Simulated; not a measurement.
Level of theory: DFT PBE, scalar-relativistic, plane waves, PAW. All cells share a 420 eV cutoff and Γ-centred k meshes spaced about 0.3 Å⁻¹ or finer (0.25 for metals, 2π included). No spin polarisation.

These are static total energies at zero pressure.

Two relaxed structures of Be₃Se₄:

A.

```xyz
7
Lattice="-2.4593 2.4593 5.5800 2.4593 -2.4593 5.5800 2.4593 2.4593 -5.5800" Properties=species:S:1:pos:R:3 pbc="T T T"
Be    2.4593    0.0000    2.7900
Be    0.0000    2.4593    2.7900
Be    0.0000    0.0000    5.5800
Se    1.2139   -1.2139    7.0190
Se   -1.2139    1.2139    7.0190
Se    1.2454    1.2454   -1.4390
Se    1.2139    1.2139    4.1410
```

B.

```xyz
7
Lattice="3.5576 0.0000 0.0000 0.0000 3.5576 0.0000 0.0000 0.0000 11.0469" Properties=species:S:1:pos:R:3 pbc="T T T"
Be    0.0000    0.0000    0.0000
Be    1.7788    1.7788    2.6710
Be    1.7788    1.7788    8.3758
Se    1.7788    0.0000    9.7414
Se    0.0000    1.7788    1.3055
Se    1.7788    0.0000    3.9436
Se    0.0000    1.7788    7.1032
```

**Question.** Which form is favoured at zero pressure, and by what margin per atom?

**Answer.** They are level within the accuracy (5 meV/atom apart, with B the lower in these runs). A has space group I-42m (No. 121), 19.3 Å³/atom and no gap on its mesh; B has space group P-4m2 (No. 115), 20.0 Å³/atom and no gap. In A, Be on a site of symmetry -4 has 4 Se at 2.20 Å; Be on a site of symmetry -42m has 4 Se at 2.24 Å; Se is surrounded by 3 Be at 2.20–2.24 Å. In B, around Be on a site of symmetry -4m2 lie 4 Se at 2.21 Å; Be on a site of symmetry 2mm is surrounded by 4 Se at 2.19–2.24 Å; Se on its first site has 4 Be at 2.21–2.24 Å; 1 more site not described. Both come from trial cells of a structure search, whose lowest cell (Pmn2_1, 21.8 Å³/atom) lies 56 meV/atom below the lower of the two.

The k mesh leaves some 4 meV/atom of noise in the energy of each metallic cell. No dispersion correction is applied, so the spacing and binding between layers, chains or molecules are poorly described (P-4m2), and this can change margins and order among such cells. With atoms moved at random, A and B came back. Some structure types and database cells were kept out of the candidates from the start, so a known form may be missing.

Time and hardware: 3 of the runs behind this (PBE cell relaxation; inputs of 7 to 14 atoms) took 96 s to 2 min of wall time each, on one thread of Intel Xeon 6975P-C (Granite Rapids). Launch command: `dft run input.yaml --threads 1 --pin off --max-ram 2560MiB --backend cpu --events-out ev --progress --plain --runs-dir out`. The hosts were shared, so the times are rough. The program was a development build.
